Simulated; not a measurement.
**CaSe: one run, from forces to fields**

The system is CaSe, a borrowed structure type, volume estimated. Wanted, at the geometry given: whether it is a metal or has a gap, how the charge is shared and how far the cell is from equilibrium.

Method: DFT, HSE06, no spin polarisation, plane waves, PAW.

**The experiment to reproduce.**

A printed reference work, monograph, original work of 1988 reports, for a bulk crystal of CaSe at 2 K: band gap 3.85 eV (indirect).

The runs below are set against these values where they give the same quantity.

## (1) Geometry

Symmetry: Fm-3m, No. 225, cubic system. The conventional cell has a = 6.114 Å, b = 6.114 Å, c = 6.114 Å, α = 90.00°, β = 90.00°, γ = 90.00°. Ca (site symmetry m-3m) has 6 Se at 3.06 Å as nearest neighbours. Se (site symmetry m-3m) has 6 Ca at 3.06 Å as nearest neighbours.

The coordinates stand in the input below.

## (2) The calculation

input.yaml

```yaml
crystal:
  lattice:
    - [0.0, 3.057101, 3.057101]
    - [3.057101, 0.0, 3.057101]
    - [3.057101, 3.057101, 0.0]
  atoms:
    - { symbol: Ca, position: [0.0, 0.0, 0.0] }
    - { symbol: Se, position: [0.5, 0.5, 0.5] }
kpoints:
  mp_grid: { grid: [3, 3, 3], shift: [0, 0, 0] }
magnetization:
  spin_polarized: false
scf:
  occupations: { method: fermi_dirac }
hamiltonian:
  pseudopotentials: { kind: paw }
  xc: hse06
basis:
  ecutwfc: 420
  fft_grid_basis: typed
output:
  forces: true
  stress: true
  eigenvalues: true
  bader: true
  populations: true
  elf: true
  write_potential: true
  volumetric_format: npy
  dos:
    e_range: [-12, 8]
    de: 0.05
    projected: { site_lists: { Ca: [Ca], Se: [Se] } }
```

The log of the run (excerpt; [...] marks lines left out):

```text
Warning: output.stress: scf.convergence.dr2_threshold = 1e-7 eV (the SCF's general default) is looser than the 2e-10 eV advised for a printed stress (1e-10 eV for each atom of the cell: 2). What an SCF threshold leaves in a stress goes as its square root, and in the free energy as the [...]
Warning: output.stress: scf.exx.energy_threshold = 1e-6 eV is looser than the 2e-8 eV advised for a stress under a hybrid functional (1e-8 eV for each atom of the cell: 2). Every SCF of the exchange loop can meet its threshold on dr2 while the loop round them stops early: no threshold on [...]
Warning: RAYON_NUM_THREADS=2 ignored (pool sized by the plan → 2); use --threads N
[...]
Pseudopotentials: kind: paw
Pseudopotential: Ca, paw, valence charge 10, recommended cutoff 420 eV (normal), Ca.paw
Pseudopotential: Se, paw, valence charge 16, recommended cutoff 420 eV (normal), Se.paw
Functional definition: HSE06
[...]
Crystal: 2 atoms, lattice volume = 57.143 Å³
Basis set: ecut = 420 eV, 1139 PW (Γ), exchange–correlation on 60×60×60 points (8 copies of the dense FFT grid, shifted against one another)
Bands: 17, of which v1, the nominal top of the filled ones, is band 13 counted from 1 (12 counted from 0)
Symmetry: 48 space group operations
Space group: Fm-3m (ITA 225), of the structure as read, at distance tolerance 3.9e-5 Å
k-points: 4 of 27
[...]
SCF iter   1: F=—  HF=-7289.885597 eV  |F-HF|=—  |Δ(HF+E_count)|=         —  Δρ=8.72e-4  dr2=7.03e-4  ethr=1.77e-3  ⟨swp⟩=16.2  Hψ=345  notcnv=1
[...]
SCF 1 stopped early in 2 iterations: F = -7289.885814 eV  dr2 = 4.57e-5
[...]
Frozen-core exchange: fock
[...]
SCF 2 stopped early in 7 iterations: F = -7292.421286 eV  dr2 = 3.53e-7
hybrid outer 1: dexx = +9.662e-3 eV, tail = 3.82e-5 eV
[...]
Frozen-core exchange: fock
[...]
SCF iter   6: F=-7292.421426 eV  HF=-7292.421426 eV  |F-HF|=2.93e-10  |Δ(HF+E_count)|=   4.99e-9  Δρ=2.67e-7  dr2=3.49e-9  ethr=2.84e-11  ⟨swp⟩=3.5  Hψ=161  notcnv=0
[...]
hybrid outer 2: dexx = +7.344e-7 eV, tail = 1.77e-8 eV, Δε = 2.18e-3 eV (about 6.61e-5 eV left of the loop's levels)
hybrid SCF converged: 2 outer / 13 inner (+2 warm-up), last move |dexx| = 7.34e-7 eV, tail = 1.77e-8 eV
Stability not checked: this state was not tested for a lower state beside it, because the functional holds exact exchange (a hybrid, or Hartree-Fock), whose exchange loop this test does not read (fock_operator; see scf.lower_state_search)
Free energy (F): -7292.421427 eV
Frozen-core exchange: fock
[...]
E sigma→0 (E₀):  -7292.421427 eV
Entropy (-TS):   -0.000000 eV (-0.000 meV/atom)
Fermi energy:    7.182874 eV
[...]
--- Forces (eV/Å), atoms counted from 1 ---
  atom   1  Ca    -0.00000000     0.00000000    -0.00000000
  atom   2  Se    -0.00000000     0.00000000    -0.00000000
[...]
--- Stress (GPa, compression-positive) ---
       -3.311610      -0.000000       0.000000
        0.000000      -3.311610       0.000000
        0.000000       0.000000      -3.311610
  P = ⅓ Tr σ = -3.3116 GPa (-33.116 kbar)
--- Band table (eV) ---
  k-point 0: bands = ["-43.8367", "-43.8367", "-43.8330", "-43.8330", "-43.8330", "-37.7456", "-17.2406", "-17.2406", "-17.2406", "-7.0558", "5.4552", "5.4552", "5.4552", "9.2231", "10.3781", "10.3781", "10.3781"]
[...]
--- Löwdin populations: 2 sites ---
  site symbol       q [e]
     0     Ca      8.4307
     1     Se     17.3484
  spilling = 0.008494 (of n_electrons = 26.000000)
--- Bader charges: 2 sites ---
  site symbol  charge [e]  shift [e]
     0     Ca      1.5446     0.0001
     1     Se     -1.5446     0.0001
  estimated error of the sums over rays = 2.0e-4 e
```

It took 6.3 s on 2 threads of an x86-64 CPU, shared host; peak memory 0.56 GiB.

## (3) How far from equilibrium

All forces vanish by the symmetry of the sites.

Diagonalising the stress gives -3.31, -3.31, -3.31 GPa, so P = -3.31 GPa (positive in compression).

## (4) States by energy

States per cell by energy window, from dos.tsv and pdos.tsv (tetrahedra; eV from the Fermi level):

```
from    to  total  Ca s  Se p
-4.5  -4.0   1.77  0.26  1.45
-4.0  -3.5   0.39  0.01  0.36
-3.5  -3.0   0.85  0.01  0.81
-3.0  -2.5   2.40  0.00  2.28
-2.5  -2.0   0.55  0.00  0.53
-2.0  -1.5   0.03  0.00  0.03
-1.5  -1.0   0.00  0.00  0.00
-1.0  -0.5   0.00  0.00  0.00
-0.5   0.0   0.00  0.00  0.00
 0.0   0.5   0.00  0.00  0.00
 0.5   1.0   0.00  0.00  0.00
 1.0   1.5   0.00  0.00  0.00
 1.5   2.0   0.01  0.00  0.00
 2.0   2.5   0.31  0.04  0.00
 2.5   3.0   0.76  0.07  0.01
```

The bands computed are complete only to about 3.2 eV above the Fermi level.

## (5) Atomic charges

Gathered by element (positive charge: electrons given up): Löwdin charges also hold the electrons that the projection spills.

```
element  atoms  Bader charge (e)  Bader volume (Å³)  Löwdin charge (e)
     Ca      1             +1.54               14.8              +1.57
     Se      1             -1.54               42.4              -1.35
```

The Löwdin projection spills 0.8 % of the electrons and depends on the orbitals chosen; where it disagrees with Bader's partition, neither is an observable.

## (6) Real-space fields

Maps in the plane spanned by b and c at height 0.000 along a (axes of the input's cell), one cell: b runs left to right (13 points from zero), c bottom to top (13 points), 60° apart. These are the smooth PAW fields, not the true ones near the nuclei.

Valence density. Ten steps from '0' (0.04 e/Å³) to '9' (6.94 e/Å³), finer at the low end (step k begins (100^(k/10) - 1)/99 of the way up):
```
9985100000158
7875100000015
3553100000001
0111000000000
0000000000000
0000000000000
0000000000000
0000000000000
0000000000111
3100000001355
7510000001578
9851000001589
9973000000379
```

ELF. Values, 13 rows by 13 columns:
```
0.83 0.83 0.86 0.69 0.06 0.03 0.08 0.10 0.08 0.03 0.07 0.69 0.86
0.85 0.86 0.85 0.69 0.10 0.03 0.11 0.18 0.18 0.11 0.03 0.11 0.69
0.43 0.69 0.69 0.43 0.07 0.03 0.13 0.28 0.33 0.28 0.13 0.03 0.07
0.03 0.06 0.10 0.07 0.03 0.03 0.11 0.28 0.39 0.39 0.28 0.11 0.03
0.04 0.03 0.03 0.03 0.03 0.04 0.08 0.18 0.33 0.39 0.33 0.18 0.08
0.07 0.08 0.11 0.13 0.11 0.08 0.07 0.10 0.18 0.28 0.28 0.18 0.10
0.07 0.10 0.18 0.28 0.28 0.18 0.10 0.07 0.08 0.11 0.13 0.11 0.08
0.04 0.08 0.18 0.33 0.39 0.33 0.18 0.08 0.04 0.03 0.03 0.03 0.03
0.03 0.03 0.11 0.28 0.39 0.39 0.28 0.11 0.03 0.03 0.07 0.10 0.06
0.43 0.07 0.03 0.13 0.28 0.33 0.28 0.13 0.03 0.07 0.43 0.69 0.69
0.85 0.69 0.11 0.03 0.11 0.18 0.18 0.11 0.03 0.10 0.69 0.85 0.86
0.83 0.86 0.69 0.07 0.03 0.08 0.10 0.08 0.03 0.06 0.69 0.86 0.83
0.73 0.83 0.85 0.43 0.03 0.04 0.07 0.07 0.04 0.03 0.43 0.85 0.83
```

Atoms within 0.2 Å of the plane, in fractions of b and c: Ca at (0.00, 0.00).

At the density minimum on some short contacts:

```
contact  length (Å)  minimum at (fraction)  density (e/Å³)   ELF
Ca1–Se2       3.057                   0.42           0.136  0.08
```

```
fraction  Ca1–Se2
     0.2     2.63
     0.3    0.578
     0.4     0.15
     0.5    0.165
     0.6    0.327
     0.7    0.708
     0.8     2.85
```

(Smooth valence density in e/Å³ at fractions of each contact.)

## (7) Outcome

| quantity | value |
| --- | --- |
| largest force | 0.000 eV/Å |
| pressure | -3.3 GPa |
| formation energy (elements from separate runs) | -2.17 eV/atom |
| gap (mesh) | 3.53 eV, indirect |
| least direct gap | 3.77 eV |
| Bader charges | Ca +1.54, Se -1.54 e |

In words: There is a gap of 3.53 eV, with the least direct gap at 3.77 eV. At -3.3 GPa the cell is stretched and would shrink. Set against separate runs on the elements (Ca fcc, Se trigonal (grey) selenium), it forms at -2.17 eV per atom, a bound cell by that test. At the density minimum between Ca and Se (3.06 Å) the ELF is 0.08 and the density 0.14 e/Å³, a closed-shell (ionic or weak) contact.

Against the measured gap of CaSe, 3.85 eV (indirect; 2 K; a printed reference work, monograph, original work of 1988), the calculated 3.53 eV is off by -8.4 %. The calculation is for zero temperature, without spin-orbit coupling, at a pressure of -3.3 GPa, and reads a Kohn-Sham gap on the points sampled.

Caveats: hybrid functional on a coarse k mesh, so gap or metal on the mesh may not be true; the exchange threshold is loose for a stress; the SCF threshold is loose for a stress.
